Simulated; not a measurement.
All numbers below come from DFT PBE, scalar-relativistic, plane waves, PAW. Cutoff 420 eV, Γ-centred meshes of about 0.25 Å⁻¹ or finer for metals and 0.3 Å⁻¹ for insulators (2π included), Gaussian smearing. Collinear spin where magnetic atoms keep a moment.

Temperature and zero-point effects are left out.

Compare these two cells of CsLiCr2Te2S3, each relaxed at this level.

A. (ferromagnetic moments up to 2.9 μB)

```cif
data_structure
_symmetry_space_group_name_H-M 'Pm'
_symmetry_Int_Tables_number 6
_cell_length_a 7.0568
_cell_length_b 3.9806
_cell_length_c 9.0840
_cell_angle_alpha 90.000
_cell_angle_beta 107.115
_cell_angle_gamma 90.000
_cell_volume 243.87
loop_
_atom_site_label
_atom_site_type_symbol
_atom_site_symmetry_multiplicity
_atom_site_Wyckoff_symbol
_atom_site_fract_x
_atom_site_fract_y
_atom_site_fract_z
_atom_site_occupancy
Cs1 Cs 1 a 0.07739 0.00000 0.37706 1
Li1 Li 1 b 0.86424 0.50000 0.78883 1
Cr1 Cr 1 a 0.12646 0.00000 0.94616 1
Cr2 Cr 1 b 0.59290 0.50000 0.97165 1
Te1 Te 1 a 0.50838 0.00000 0.15270 1
Te2 Te 1 a 0.55612 0.00000 0.74893 1
S1 S 1 a 0.87426 0.00000 0.68502 1
S2 S 1 b 0.25176 0.50000 0.84401 1
S3 S 1 b 0.96294 0.50000 0.05357 1
```

B. (ferromagnetic moments up to 2.6 μB)

```cif
data_structure
_symmetry_space_group_name_H-M 'C2/m'
_symmetry_Int_Tables_number 12
_cell_length_a 14.5792
_cell_length_b 4.2087
_cell_length_c 7.7091
_cell_angle_alpha 90.000
_cell_angle_beta 109.044
_cell_angle_gamma 90.000
_cell_volume 447.13
loop_
_atom_site_label
_atom_site_type_symbol
_atom_site_symmetry_multiplicity
_atom_site_Wyckoff_symbol
_atom_site_fract_x
_atom_site_fract_y
_atom_site_fract_z
_atom_site_occupancy
Cs1 Cs 2 b 0.00000 0.50000 0.00000 1
Li1 Li 2 c 0.00000 0.00000 0.50000 1
Cr1 Cr 4 i 0.82870 0.50000 0.43300 1
Te1 Te 4 i 0.80672 0.00000 0.17427 1
S1 S 4 i 0.66358 0.50000 0.39713 1
S2 S 2 d 0.00000 0.50000 0.50000 1
```

Question: Which is lower in energy, and by how much?

Answer: A is lower, by 41 meV/atom. A has space group Pm (No. 6), 27.1 Å³/atom and a gap of 0.46 eV on its mesh; B has space group C2/m (No. 12), 24.8 Å³/atom and no gap. Counting S or Te atoms around Cr, Cs and Li (for each partner element, those within 1.25 times its shortest distance or 1.15 times the sum of covalent radii, where it is the nearest in units of that sum or under 1.3; a plus sign parts groups by distance over the sum of covalent radii), A has Cs 6, Li 6, Cr 6 and B has Cs 12, Li 2+2, Cr 6. The lower one is the more open, so pressure narrows the difference. In A, Cs has 3 S at 3.44–3.50 Å, 3 Te at 3.93–4.13 Å, 2 Cs at 3.98 Å and 1 Cr at 4.03 Å; Li has 3 S at 2.21–2.30 Å, 1 S at 2.63 Å, 3 Cr at 2.81–2.88 Å and 2 Te at 2.89 Å; Cr on its first site has 5 S at 2.47–2.63 Å, 1 Te at 2.79 Å, 2 Li at 2.81 Å, 4 Cr at 3.79–3.98 Å, 2 Te at 3.89–3.95 Å and 1 Cs at 4.03 Å; Te on its first site is surrounded by 3 Cr at 2.76–2.79 Å, 2 S at 3.48 Å, 3 Te at 3.78–3.98 Å, 2 Cs at 3.93–4.13 Å and 4 S at 4.09–4.19 Å; around S on its first site lie 2 Li at 2.21 Å, 1 Te at 2.48 Å, 1 Cr at 2.51 Å, 2 S at 3.30 Å and 1 Cs at 3.50 Å; 4 more sites not described. In B, Cs is surrounded by 6 S at 3.84–3.85 Å, 6 Te at 4.08–4.23 Å, 2 Cs at 4.21 Å, 2 Cr at 4.27 Å and 4 Li at 4.39 Å; Li has 2 S at 2.10 Å, 2 S at 2.75 Å, 2 Te at 3.10 Å, 4 Cr at 3.18 Å, 2 Li at 4.21 Å and 4 Cs at 4.39 Å; around Cr lie 4 S at 2.33–2.46 Å, 2 Te at 2.84 Å, 2 Li at 3.18 Å, 2 Cr at 3.51 Å, 1 Te at 4.12 Å, 2 Cr at 4.21 Å and 1 Cs at 4.27 Å; Te is surrounded by 2 Cr at 2.84 Å, 1 Li at 3.10 Å, 1 S at 3.19 Å, 2 Te at 3.39 Å, 4 S at 3.75 Å, 3 Cs at 4.08–4.23 Å, 1 Cr at 4.12 Å and 2 Te at 4.21 Å; around S on a site of symmetry m lie 3 Cr at 2.33–2.46 Å, 1 Li at 2.75 Å, 1 Te at 3.19 Å, 4 S at 3.27–3.46 Å, 2 Te at 3.75 Å and 2 Cs at 3.84 Å; 1 more site not described. Both come from trial cells of a structure search, whose lowest cell (P3m1, 23.8 Å³/atom) lies 11 meV/atom below the lower of the two.

Spin–orbit coupling, which can matter for Te, is left out. Kohn–Sham gaps at this level usually fall short of measured ones. The missing spin–orbit coupling can work the other way here. No Hubbard U is applied to the 3d shell of Cr. The magnetic state reached may not be the lowest. With atoms moved at random, A came back. B had no clear such test and can be a saddle point. Some structure types and database cells were kept out of the candidates from the start, so a known form may be missing.

Cost: 3 of the runs behind this (PBE cell relaxation; inputs of 9 atoms) needed 12 to 29 min of wall time each, on one thread of Intel Xeon Platinum 8488C (Sapphire Rapids). Launch command: `dft run input.yaml --threads 1 --pin off --max-ram 2816MiB --backend cpu --events-out ev --progress --plain --runs-dir out`. The hosts were shared, so the times are rough. The program was a development build.
